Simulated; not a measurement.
Here is a calculation.

The input input:

```
crystal:
  lattice:
    - [3.52876128, 0.0, 0.0]
    - [-1.76438064, 3.05599692, 0.0]
    - [0.0, 0.0, 3.44389618]
  atoms:
    - { symbol: Pt, position: [0.0, 0.0, 0.0] }
    - { symbol: S, position: [0.6666666667, 0.3333333333, 0.5] }
hamiltonian:
  xc:
    exchange: hjs_pbesol
    correlation: pbesol
    exx: { coeff: 0.25, omega: 0.207 }
  pseudopotentials: { kind: paw }
kpoints:
  mp_grid: { grid: [5, 5, 4] }
scf:
  occupations: { method: fermi_dirac, width: 0.05 }
output:
  forces: true
  stress: true
  eigenvalues: true
relax:
  f_tol: 0.01
  max_steps: 40
  cell: { stress_tol: 0.05 }
```

**Question.** Predict the relaxed volume.

**Answer.** 15.84 Å³/atom.

**Question.** Predict the relaxed cell.

**Answer.** a = 3.393 Å, b = 3.393 Å, c = 3.178 Å, α = 90.00°, β = 90.00°, γ = 120.00°.

**Question.** Predict the band gap on the k mesh.

**Answer.** None (metal or under the smearing width).

Step by step:
| step | energy change (eV) | largest force (eV/Å) | volume (Å³) |
| --- | --- | --- | --- |
| 1 | 0.0000 | 0.0000 | 37.14 |
| 2 | -0.3859 | 0.0000 | 32.63 |
| 3 | -0.4033 | 0.0000 | 31.18 |
| 4 | -0.4068 | 0.0000 | 31.64 |
| 5 | -0.4071 | 0.0000 | 31.67 |
| 6 | -0.4072 | 0.0000 | 31.69 |
| 7 | -0.4058 | 0.0000 | 31.69 |

Caveat: the k mesh is coarse (spacing up to 0.46 Å⁻¹), so the values aren't converged, least of all with exact exchange; the plane-wave basis is chosen anew once the cell has moved, so the energies of steps on either side of that aren't comparable; the PAW data sets come from PBE, with cores solved anew for the run's functional, which leaves a small shift of forces and pressure. The run has no spin-orbit coupling, so splittings on Pt are missing.

Time and hardware: the HSEsol cell relaxation behind this (2 atoms in its input) needed 55 s (wall time) on one NVIDIA H100 GPU, with 2 threads of AMD EPYC 7R13 (Zen 3). The host was shared with other jobs. The program was a development build.
